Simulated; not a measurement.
Free-standing sheet of GdBi, relaxed with PBE+D3(BJ):

```xyz
2
Lattice="5.2028 0.0000 0.0000 -2.6014 4.5058 0.0000 0.0000 0.0000 28.0000" Properties=species:S:1:pos:R:3 pbc="T T F"
Gd    0.0000    3.0039   14.0018
Bi    2.6014    1.5019   13.9982
```

All runs: unnamed code, plane waves and PAW. First level: PBE+D3(BJ), scalar-relativistic. Settings: cutoff 420 eV, Γ-centred mesh 9×9×1 on the computed 2-atom cell, Gaussian smearing of 0.02 eV; collinear spin with starting moments 7.6 0.0 μB. No periodic images along c.

```yaml
Band_gap_on_the_sampled_k_points: 0.63 eV
Least_direct_gap: 0.64 eV (nearly direct)
Ionisation_potential_from_the_Kohn-Sham_band_edge: 4.35 eV
Electron_affinity_from_the_Kohn-Sham_band_edge: 3.71 eV
Moment: 7.00 μB per cell
```

Problem. What does PBE+D3(BJ) with spin-orbit coupling give at the same atoms (9×9×1 mesh, 420 eV, moments along c)?

Solution. Band gap on the sampled k points 0.38 eV; least direct gap 0.44 eV; ionisation potential from the Kohn-Sham band edge 4.11 eV; electron affinity from the Kohn-Sham band edge 3.72 eV.

The easy axis wasn't searched, and levels with spin-orbit coupling depend on the moments' direction.

Without a Hubbard U the f levels lie too near the Fermi level, so gaps, band edges and the localisation of f electrons are unreliable. The sheet is a generated trial structure of the honeycomb type, which may not exist. Gaps are read on the k points sampled, so a band crossing between them can be missed.

Spin-orbit coupling narrows the gap by 0.25 eV: against the vacuum the valence top moves by +0.24 eV and the conduction bottom by -0.01 eV.

Wall times with 2 atoms in the input: PBE+D3(BJ) single point, 74 s; PBE+D3(BJ) single point with spin-orbit coupling, 3.8 min. They ran on 4 threads of Arm Neoverse V2. Launch command: `dft run input.yaml --threads 4 --pin off --max-ram 10240MiB --backend cpu --events-out ev --progress --plain --runs-dir out`. The times give a sense of scale, and aren't a controlled comparison. The hosts were shared, so the times are rough. The program was a development build.
